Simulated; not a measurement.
**Infrared modes and screening in CaMg₃F₈ (fluorite sites, Cmmm)**

Perturbation theory with PBEsol in a PAW code on the PBEsol cell, ground state and force constants on a 4×4×6 mesh. (Calculated; spin-unpolarised; the phase may be known or hypothetical.)

Space group Cmmm (No. 65), orthorhombic; conventional cell a = 7.122 Å, b = 10.167 Å, c = 3.593 Å, 10.84 Å³ an atom. Mg has 8 F at 2.12–2.21 Å; F has 3 Mg at 2.14–2.18 Å and 1 Ca at 2.28 Å; Ca has 8 F at 2.28 Å; F has 4 Mg at 2.18–2.21 Å; F has 2 Mg at 2.12 Å and 2 Ca at 2.28 Å; Mg has 8 F at 2.14–2.18 Å.

```xyz
12
Lattice="3.5608 -5.0834 0.0000 3.5608 5.0834 0.0000 0.0000 0.0000 3.5934" Properties=species:S:1:pos:R:3 pbc="T T T"
Mg    1.7804    2.5417    0.0000
F     1.6926   -1.3119    1.7967
F     1.6926    1.3119    1.7967
Ca    3.5608    0.0000    1.7967
F     3.5608   -3.8520    0.0000
F     3.5608   -1.3988    0.0000
Mg    0.0000    0.0000    1.7967
F     3.5608    1.3988    0.0000
F     3.5608    3.8520    0.0000
Mg    1.7804   -2.5417    0.0000
F     5.4290   -1.3119    1.7967
F     5.4290    1.3119    1.7967
```

Optical modes without the longitudinal term (negative means imaginary):

| ω (cm⁻¹) | degeneracy | IR intensity, summed over the level ((D/Å)²/amu) |
| --- | --- | --- |
| -110 | 1 | 0.05 |
| 42 | 1 | 0.00 |
| 102 | 1 | 0.00 |
| 138 | 1 | 2.44 |
| 158 | 1 | 0.24 |
| 161 | 1 | 0.00 |
| 164 | 1 | 2.98 |
| 187 | 1 | 5.75 |
| 208 | 1 | 17.65 |
| 210 | 1 | 3.76 |
| 230 | 1 | 9.70 |
| 230 | 1 | 20.23 |
| 266 | 1 | 0.00 |
| 269 | 1 | 1.29 |
| 274 | 1 | 0.00 |
| 286 | 1 | 0.53 |
| 290 | 1 | 0.00 |
| 294 | 1 | 9.22 |
| 300 | 1 | 0.00 |
| 328 | 1 | 0.00 |
| 339 | 1 | 3.33 |
| 345 | 1 | 4.28 |
| 358 | 1 | 0.00 |
| 365 | 1 | 0.00 |
| 371 | 1 | 0.00 |
| 372 | 1 | 0.00 |
| 372 | 1 | 0.00 |
| 384 | 1 | 1.51 |
| 392 | 1 | 0.05 |
| 402 | 1 | 0.76 |
| 424 | 1 | 0.05 |
| 434 | 1 | 0.07 |
| 447 | 1 | 0.00 |

One optical level at Γ is imaginary (110i cm⁻¹, printed negative), so this structure is unstable at this level. Of the real levels 18 are infrared active, the strongest at 230 cm⁻¹.

ε∞: 2.23, 2.24 and 2.23 along x, y and z. Born charges, averaged over directions: Mg +2.12 to +2.15, F -1.12 to -1.08, Ca +2.35 e. The program notes that the ground state's band table doesn't vouch for all the bands that the response reads.

For comparison, on the r2SCAN cell the mean ε∞ is 2.12 with r2SCAN (ground state on 4×4×6; least gap 7.19 eV).

Run times: 7 timed runs behind this took 6.2 to 34 s of wall time each (median 16 s), on one NVIDIA H100 GPU, with 2 threads of AMD EPYC 7R13 (Zen 3). For example: PBEsol relaxation (12 atoms), 6.2 s; r2SCAN single point (12 atoms), 9.8 s; PBE band structure (12 atoms), 12 s; PBE relaxation (12 atoms), 16 s; r2SCAN relaxation (12 atoms), 21 s; PBEsol phonon run, 26 s. The times give a sense of scale, and aren't a controlled comparison. The hosts were shared, and the program was a development build.
